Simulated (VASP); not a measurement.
Crystal: CrTe2.

```
CELL_PARAMETERS angstrom
3.70000 0.00000 0.00000
-1.85000 3.20429 0.00000
0.00000 0.00000 6.13000
ATOMIC_POSITIONS crystal
Cr 0.00000 0.00000 0.00000
Te 0.33333 0.66667 0.25300
Te 0.66667 0.33333 0.74700
```

The cell was built by a generator and isn't the measured one.

```yaml
Program: VASP 6.6.1
Task: relaxation of the atoms
Functional: PBE
Potentials_or_basis: VASP PAW PBE potentials, release 64 (Cr_pv, Te)
Cutoff: 520 eV
k_mesh: 12 × 12 × 8
Occupations: fermi-dirac, width 0.05 eV
Spin: collinear spin, ferromagnetic start
Starting_moments: "[3.0, 0.0, 0.0] μB"
```

At the start: pressure 5.0 GPa; volume 24.23 Å³/atom.

Question: Where does the relaxation end?

Answer: Over 3 steps the energy falls by 5.7 meV/atom; space group P-3m1 (No. 164, to 0.05 Å); moment 2.39 μB per cell.

Step by step:
```
step  energy change (eV)  largest force (eV/Å)  pressure (GPa)
   1              0.0000                0.4077            4.96
   2             -0.0122                0.2165            4.26
   3             -0.0171                0.0089            3.49
```

Final structure:
```cif
data_structure
_symmetry_space_group_name_H-M 'P 1'
_symmetry_Int_Tables_number 1
_cell_length_a 3.7000
_cell_length_b 3.7000
_cell_length_c 6.1300
_cell_angle_alpha 90.000
_cell_angle_beta 90.000
_cell_angle_gamma 120.000
_cell_volume 72.68
loop_
_atom_site_label
_atom_site_type_symbol
_atom_site_fract_x
_atom_site_fract_y
_atom_site_fract_z
_atom_site_occupancy
Cr1 Cr 0.00000 0.00000 0.00000 1
Te1 Te 0.33333 0.66667 0.26006 1
Te2 Te 0.66667 0.33333 0.73994 1
```

Caveat: this functional lacks dispersion, which binds the layers, so the pressure and a relaxed spacing across them are unreliable; a cell with one magnetic atom can't hold antiferromagnetic order, which such compounds often take.

The PBE relaxation behind this (3 atoms in its input) took 4 min on one MPI rank of Intel Xeon 6975P-C (Granite Rapids). Launch command: `mpirun -np 1 vasp_std > vasp.out`. The host was shared with other jobs.
